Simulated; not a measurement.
All numbers below come from DFT PBE, scalar-relativistic, plane waves, PAW. Cutoff 420 eV, Γ-centred meshes of about 0.25 Å⁻¹ or finer for metals and 0.3 Å⁻¹ for insulators (2π included), Gaussian smearing. No spin polarisation.

All energies are static (0 K, no zero-point motion).

Compare these two cells of AlRu5, each relaxed at this level.

A.

```xyz
6
Lattice="2.7503 0.0000 0.0000 -1.3752 2.3818 0.0000 0.0000 0.0000 12.6732" Properties=species:S:1:pos:R:3 pbc="T T T"
Al    0.0000    0.0000    0.0000
Ru    0.0000    1.5879    2.0912
Ru    0.0000    0.0000    4.2108
Ru    0.0000    1.5879    6.3366
Ru    0.0000    1.5879   10.5820
Ru    0.0000    0.0000    8.4624
```

B.

```xyz
6
Lattice="4.7007 0.0000 0.0000 -2.3503 4.0709 0.0000 0.0000 0.0000 4.3515" Properties=species:S:1:pos:R:3 pbc="T T T"
Al    0.0000    0.0000    0.0000
Ru    1.5579    0.0000    2.1758
Ru    2.3503    1.3570    0.0000
Ru    0.0000    2.7139    0.0000
Ru   -0.7790    1.3492    2.1758
Ru    1.5714    2.7217    2.1758
```

Task: Which placement of the atoms is lower in energy, and by how much?

Result: A is lower, by 66 meV/atom. The two share one framework of sites and differ in which element sits where. A has Al and Ru ordered on hcp sites, space group P-6m2 (No. 187), 13.8 Å³/atom and no gap on its mesh; B has Al and Ru ordered on hcp sites, space group P-62m (No. 189), 13.9 Å³/atom and no gap. Counting all near atoms (those within 1.25 times the shortest distance at each site), A and B both have Al 12, Ru 12. Both come from trial cells of a structure search.

Trial moments fell under 0.15 μB along the way in P-6m2 and P-62m; another start might hold them. With atoms moved at random, A came back. B had no clear such test and can be a saddle point.

Wall-clock times, where recorded: PBE single point (2 runs, 6 atoms), 9.7 to 16 s each on one thread; PBE cell relaxation (2 runs, 6 atoms), 35 to 67 s each on one thread; PBE phonon run, 8.1 min on 3 threads. They ran on Intel Xeon 6975P-C (Granite Rapids). Launch command of the longest: `dft run input.yaml --threads 3 --pin off --max-ram 7680MiB --backend cpu --events-out ev --progress --plain --runs-dir out`. The times give a sense of scale, and aren't a controlled comparison. The hosts were shared, so the times are rough. The program was a development build.
